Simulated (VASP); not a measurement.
Here is a VASP 6.6.1 calculation.

Contents of INCAR:

```
SYSTEM = AlP
PREC     = Accurate       ! precision mode
ENCUT    = 520            ! plane-wave cutoff, eV
EDIFF    = 1E-6           ! SCF threshold, eV
ISMEAR   = 0              ! smearing method
SIGMA    = 0.001          ! smearing width, eV
LREAL    = .FALSE.        ! projectors in reciprocal space
LASPH    = .TRUE.         ! aspherical terms in the spheres
NELM     = 80             ! most SCF steps
ALGO     = Fast           ! electronic algorithm
ISIF     = 2              ! what is computed and relaxed
LWAVE    = .FALSE.        ! write WAVECAR
LCHARG   = .FALSE.        ! write CHGCAR
GGA      = PS             ! functional
NBANDS   = 16             ! bands
```

KPOINTS

```
Automatic mesh
0
G
  3 5 5
  0 0 0
```

Contents of POSCAR:

```
AlP
1.0
   -2.6683450000      5.5439030000      2.5475600000
    2.5987490000     -0.0484280000      2.5748210000
    2.6174530000      2.7800710000     -0.0671310000
Al P
2 2
Direct
    1.0477937036     -0.0458148506      0.9814733587
    0.6203131530      0.9033127665      0.3205323464
    0.4806285585      0.5693587546      0.0189922481
    0.1547743175      0.3657408559      0.2167269451
```

Potentials or basis: VASP PAW PBE potentials, release 64 (Al, P).

The run is started by

```sh
$ cat potpaw_PBE.64/Al/POTCAR potpaw_PBE.64/P/POTCAR > POTCAR
$ mpirun -np 1 vasp_std > vasp.out
```

Predict the largest force.

3.151 eV/Å.

Estimate the pressure.

12.3 GPa.

What does it give for the band gap on the k mesh?

None (metal or under the smearing width).

Stress tensor (GPa, compression positive):
```
11.60 -2.31 -2.13
-2.31  9.68  3.01
-2.13  3.01 15.76
```

Caveat: the k mesh is coarse (spacing up to 0.40 Å⁻¹), so the values aren't converged; the PAW data sets were made with another functional, which shifts forces and pressure a little.

Timing: the PBEsol single point behind this (4 atoms in its input) took 49 s of wall time on one MPI rank of Intel Xeon Platinum 8259CL (Skylake/Cascade Lake). The host was shared, so the time is rough.
